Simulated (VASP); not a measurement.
# Ti: relaxation of the cell

Ti, Fm-3m (no. 225), 1 atom in the cell. AM05; PAW potentials Ti_sv_GW (PBE set).

What the run is for: choice of potentials; Relaxation passes: 2.

## Input

INCAR.step1:
```
SYSTEM = Ti
GGA = AM
ISMEAR = 1
SIGMA = 0.1
LWAVE = .False.
LCHARG = .False.
NSW = 60
PREC = Accurate
LASPH = .True.
LREAL = .False.
ALGO = Normal
EDIFF = 1E-7
NELM = 120
GGA_COMPAT = .False.
IBRION = 2
ISIF = 3
EDIFFG = -0.005
NELMIN = 4
ENCUT = 580
```

INCAR.step3, as INCAR.step1 but for:
```
- NSW = 60
- IBRION = 2
- ISIF = 3
- EDIFFG = -0.005
- NELMIN = 4
+ ISIF = 2
```

KPOINTS:
```
k-points
0
Gamma
  14 14 14
```

POSCAR.step1:
```
Ti
1.0
    0.0000000000      2.0300000000      2.0300000000
    2.0300000000      0.0000000000      2.0300000000
    2.0300000000      2.0300000000      0.0000000000
Ti
1
Direct
    0.0000000000      0.0000000000      0.0000000000
```

Commands (each step's output is kept before the next begins):
```
cat potpaw_PBE.64/Ti_sv_GW/POTCAR > POTCAR
cp INCAR.step1 INCAR
cp POSCAR.step1 POSCAR
mpirun -np 1 vasp_std > vasp.out
cp CONTCAR POSCAR
mpirun -np 1 vasp_std > vasp.out
cp CONTCAR POSCAR
cp INCAR.step3 INCAR
mpirun -np 1 vasp_std > vasp.out
```

## Result

- Volume (A^3): 16.534
- Pressure left (GPa): -0.02
- Ionic steps: 4
- SCF steps in all: 58

Ionic steps (each pass sets up its plane waves anew for its first cell):

| Pass | Step | Energy (eV) | Volume (A^3/atom) | Pressure (GPa) | SCF steps |
|---|---|---|---|---|---|
| 1 | 1 | -10.25586 | 16.7309 | -1.36 | 14 |
| 1 | 2 | -10.25624 | 16.3897 | 1.05 | 9 |
| 1 | 3 | -10.25670 | 16.5342 | 0.01 | 7 |
| 2 | 4 | -10.25534 | 16.5342 | -0.02 | 14 |

The volume after each pass is 16.5342, 16.5342 A^3/atom.

VASP 6.6.1 took 58 s on 1 core (Intel Xeon 6975P-C (Granite Rapids)), a shared host.
